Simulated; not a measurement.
Input deck for the program, then the block of the output on the nuclei.

The cell is a COD entry, relaxed with PBE at fixed cell and then changed (z stretched by 2 %, ions relaxed).

```yaml
crystal:
  lattice:
    - [3.1059007354, 0.0, 0.0]
    - [-1.5529503677, 2.6897889385, 0.0]
    - [0.0, 0.0, 5.045328]
  atoms:
    - { symbol: Ta, position: [0.3333333333, 0.6666666667, 0.2535209471] }
    - { symbol: Ta, position: [0.6666666667, 0.3333333333, 0.7464790529] }
    - { symbol: C, position: [0.0, 0.0, 0.0] }
kpoints:
  mp_grid: { grid: [17, 17, 10] }
scf:
  occupations: { method: fermi_dirac, width: 0.05 }
hamiltonian:
  xc: pbe
  pseudopotentials: { kind: paw }
output:
  forces: true
  stress: true
  populations: true
  efg: { quadrupole_moments_barn: { Ta: 3.17 }, contact_densities: true }
  write_density: true
  write_potential: true
  elf: true
  volumetric_format: npy
relax:
  f_tol: 0.02
  max_steps: 60
```

```sh
dft run input.yaml --threads 1 --pin off --max-ram 3072MiB --backend cpu --events-out ev --progress --plain --runs-dir out
```

The run relaxes the ions first, and the block belongs to the relaxed positions.

Of the output, the block on the nuclei alone is shown; the set-up, the SCF iterations, energies, forces and stress are cut.

```
--- PAW observables at the nuclei: V_zz in 10²¹ V/m², potentials from the cell's mean, atoms counted from 1 ---
  atom   1  Ta V_zz =    -5.736044   η = 0.0000   by run symmetry: allowed   C_q = -439.6693 MHz
            electrostatic potential = -14499.450573 V   contact ρ = 8154490.292184 e/Å³
  atom   2  Ta V_zz =    -5.736044   η = 0.0000   by run symmetry: allowed   C_q = -439.6693 MHz
            electrostatic potential = -14499.450573 V   contact ρ = 8154490.292184 e/Å³
  atom   3  C  V_zz =    +0.100721   η = 0.0000   by run symmetry: allowed
            electrostatic potential = -429.517143 V   contact ρ = 868.925883 e/Å³
```

The relaxation (3 steps) took 40 s of wall time (39 s of CPU time) and 0.64 GiB at its peak, on 1 thread of Intel Xeon Platinum 8259CL CPU @ 2.50GHz (Skylake/Cascade Lake) (x86_64; 16 cores open to the job, memory cap 3.0 GiB, no GPU), a shared host with a load of 0.7 a core.

The run finds no gap above 0.1 eV (a metal, or nearly one), so the gradients can move by 10 % or more with the k-mesh. Without spin–orbit coupling the gradients at and beside Ta can be off by some per cent, at some sites by more. With these PAW files V_zz is typically within 2 to 3 % of all-electron values, but misses above 10 % occur on Ta.
